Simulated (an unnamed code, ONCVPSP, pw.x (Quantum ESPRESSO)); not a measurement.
## From atom to crystal: ONCV potential for Ti

titanium, optimised norm-conserving Vanderbilt (ONCV), made with ONCVPSP 4.0.1.1 (patched build) (PBEsol, scalar-relativistic). Core [Ne], reference 3s2 3p6 3d2 4s1.75 (charge +0.25). Waves: 3s+4s: rc 1.60 bohr, ncon 3, nbas 8, qcut 5.8 1/bohr, 2 projectors; 3p: rc 1.20 bohr, ncon 4, nbas 8, qcut 8 1/bohr, 1 projector; 3d: rc 1.75 bohr, ncon 3, nbas 7, qcut 9.3 1/bohr, 2 projectors, debl 2.4 Ha. Local part: polynomial inside 0.80 bohr (lpopt 5, dvloc0 0 Ha). Core correction: Teter function, fcfact 5.9, rcfact 1.35.

Atomic tests: cutoffs needed: 30 Ha and 35 Ha (the cutoffs (Ha) at which the residual kinetic energy of the hardest occupied pseudo-wave falls to 1 and 0.1 mHa per electron); ghost test: no bound ghost flagged; GHOST(+) flagged for s at 149.1 eV; largest excitation error: -288 meV (all-electron minus pseudo) for 3s1 3p6 3d2 4s2, out of 4 test configurations.

Crystal test: sc Ti in pw.x 7.5, no spin, 13³ k-points, Fermi–Dirac smearing 0.01 Ry, cutoffs 80/320 Ry. The reference is all-electron LAPW (unnamed code) with the same functional, mesh and smearing; V0 and B0 come from Birch–Murnaghan fits to the pressures at five volumes. Errors are pseudo minus all-electron; Δ is the rms difference of the E(V) curves that follow from these fits, minima aligned, over ±6 % about the mean V0. Mesh and smearing are coarse, so the numbers serve the comparison and aren't converged zero-temperature values; the lattice is a test structure that the element need not adopt.

```csv
V (Å³/atom),P all-electron (GPa),P pseudo (GPa)
16.796,4.20,3.96
17.238,1.76,1.53
17.680,-0.42,-0.64
18.122,-2.37,-2.58
18.564,-4.12,-4.31
```

All-electron: a0 = 2.601 Å (V0 = 17.59 Å³/atom), B0 = 83.9 GPa.

Pseudopotential: mean pressure error (GPa): -0.22; a0 (Å): 2.598; a0 error (%): -0.09; B0 error (%): +0.5; Δ (meV/atom): 0.8.

Q: At the middle volume, how do free energy and pressure move when the wave cutoff is lowered (ecutrho kept at four times it)?

A:

| cutoff (Ry) | shift of F (meV/atom) | shift of P (GPa) |
| --- | --- | --- |
| 36 | +2496.6 | -72.98 |
| 48 | +423.5 | -19.72 |
| 64 | +22.7 | -1.85 |

The run at the middle volume (84 k-points, 8 iterations) took about 13 s on one core of a shared host (Neoverse-V2, 96 threads, 742 GiB, load 84).
